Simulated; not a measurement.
**HBr: from a trial structure to a relaxed crystal**

Computed with DFT PBE, scalar-relativistic, plane waves, PAW. Cutoff 420 eV, Γ-centred k mesh, Gaussian smearing, no spin polarisation in the final step.

The start puts HBr on the caesium chloride structure type (Pm-3m, No. 221), with H in place of Cs, Br in place of Cl, at a guessed volume.

```yaml
crystal:
  lattice:
    - [3.82468, 0.00000, 0.00000]
    - [0.00000, 3.82468, 0.00000]
    - [0.00000, 0.00000, 3.82468]
  atoms:
    - { symbol: H, position: [0.00000, 0.00000, 0.00000] }
    - { symbol: Br, position: [0.50000, 0.50000, 0.50000] }
```

Steps on the 4×4×4 mesh (2 atoms). 7 of 7 steps are shown, and the free energy counts from the last. Trial steps that were taken back and renewals of the plane-wave basis can be among the rows.

```csv
step,ΔF (meV/atom),V (Å³/atom),P (GPa)
1,355.7,27.97,-4.89
2,230.0,24.09,-5.35
3,112.7,20.57,-5.09
4,25.2,17.42,-3.33
5,1.6,14.60,1.46
6,-1.0,15.18,0.09
7,0.0,15.18,0.03
```

A final relaxation ran on a 18×18×18 mesh. The relaxed crystal, Pm-3m (No. 221):

```cif
data_structure
_symmetry_space_group_name_H-M 'Pm-3m'
_symmetry_Int_Tables_number 221
_cell_length_a 3.0964
_cell_length_b 3.0964
_cell_length_c 3.0964
_cell_angle_alpha 90.000
_cell_angle_beta 90.000
_cell_angle_gamma 90.000
_cell_volume 29.69
loop_
_atom_site_label
_atom_site_type_symbol
_atom_site_symmetry_multiplicity
_atom_site_Wyckoff_symbol
_atom_site_fract_x
_atom_site_fract_y
_atom_site_fract_z
_atom_site_occupancy
H1 H 1 a 0.00000 0.00000 0.00000 1
Br1 Br 1 b 0.50000 0.50000 0.50000 1
```

```yaml
Volume_per_atom: 14.84 Å³
Density: 4.53 g/cm³
Energy_over_the_elements: 1.31 eV/atom
Gap_on_the_18×18×18_mesh: 0 eV (a metal)
```

Energies over the elements count from the elements' standard structures at the same level (H₂ as a molecule), with no empirical corrections.

The final run used a 18×18×18 mesh on its 2-atom cell and 0.10 eV smearing. For metals, differences of a few meV/atom aren't resolved.

A structure relaxed within its symmetry needn't be a true minimum.

Cost: 4 runs of about 0.36 core-minutes in all, on Intel Xeon Platinum 8375C (Ice Lake) (shared hosts).